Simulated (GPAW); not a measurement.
The system is CuO.

```xyz
4
Lattice="3.1755 0.0000 0.0000 0.0000 3.1755 0.0000 0.0000 0.0000 4.6495" Properties=species:S:1:pos:R:3 pbc="T T T"
Cu    0.0000    0.0000    0.0000
Cu    1.5877    1.5877    0.0000
O     1.5877    0.0000    1.2414
O     0.0000    1.5877    3.4081
```

The cell was built by a generator and needn't be a form met in nature.

| Item | Value |
| --- | --- |
| Program | GPAW 26.7.0 |
| Task | relaxation of cell and atoms |
| Functional | PBEsol |
| Dispersion | D3(BJ) |
| Potentials or basis | PAW data sets generated in the run's folder for this functional |
| Cutoff | 800 eV |
| Basis | pw |
| k mesh | 6 × 6 × 4 |
| Occupations | fermi-dirac, width 0.05 eV |
| Spin | no spin polarisation |

At the start: pressure 9.2 GPa; volume 11.72 Å³/atom.

**Question.** Where does the relaxation end?

**Answer.** Over 23 steps the energy falls by 672.0 meV/atom and the volume is 11.08 Å³/atom (-5.5 %); space group P4/nmm (No. 129, to 0.05 Å).

The path:
```
step  energy change (eV)  largest force (eV/Å)  pressure (GPa)  volume (Å³)
   1              0.0000                1.0329            9.20        46.88
   2             -0.1139                0.9342            8.73        47.22
   3             -0.8578                0.5486            4.54        50.42
   4             -1.3159                0.5294           -0.62        53.81
   5             -1.5465                0.9522           -6.44        57.26
   6             -1.7290                1.5869          -12.13        60.37
   7             -1.7045                1.1243          -17.76        62.71
   8             -1.9900                1.3019          -12.50        60.01
   9             -2.2551                0.9786           -5.39        56.84
  10             -2.4578                0.3859            0.51        54.21
  11             -2.5565                0.1037           -0.98        53.42
  12             -2.5929                0.0114           -1.97        52.52
  13             -2.6281                0.0000           -2.38        50.74
  14             -2.6626                0.0251           -3.39        48.39
  15             -2.6629                0.2407           -3.47        45.80
  16             -2.6767                0.0960           -1.35        46.40
  17             -2.6766                0.1060           -0.74        46.05
  18             -2.6767                0.1122           -0.41        45.80
  19             -2.6772                0.1163            0.15        45.31
  20             -2.6789                0.1041            0.83        44.63
  21             -2.6817                0.0698            1.13        44.08
  22             -2.6855                0.0298            0.66        44.04
  23             -2.6878                0.0126            0.08        44.32
```

Final structure:
```cif
data_structure
_symmetry_space_group_name_H-M 'P 1'
_symmetry_Int_Tables_number 1
_cell_length_a 3.8399
_cell_length_b 3.8399
_cell_length_c 3.0055
_cell_angle_alpha 90.000
_cell_angle_beta 90.000
_cell_angle_gamma 90.000
_cell_volume 44.32
loop_
_atom_site_label
_atom_site_type_symbol
_atom_site_fract_x
_atom_site_fract_y
_atom_site_fract_z
_atom_site_occupancy
Cu1 Cu 0.00000 0.00000 0.00000 1
Cu2 Cu 0.50000 0.50000 0.00000 1
O1 O 0.50000 0.00000 0.94509 1
O2 O 0.00000 0.50000 0.05491 1
```

Caveat: with this Cu data set, volumes or pressures lay over 1.5 % or 2 GPa off other programs in two to four cells of ten; the real-space grid changes only in steps as the cell moves; the run has no spin polarisation; pairwise dispersion overbinds metals, which lowers pressure and volume.

Time and hardware: the PBEsol+D3(BJ) cell relaxation behind this (4 atoms in its input) took 17 min (wall time) on one thread of Arm Neoverse V2. The host was shared, so the time is rough.
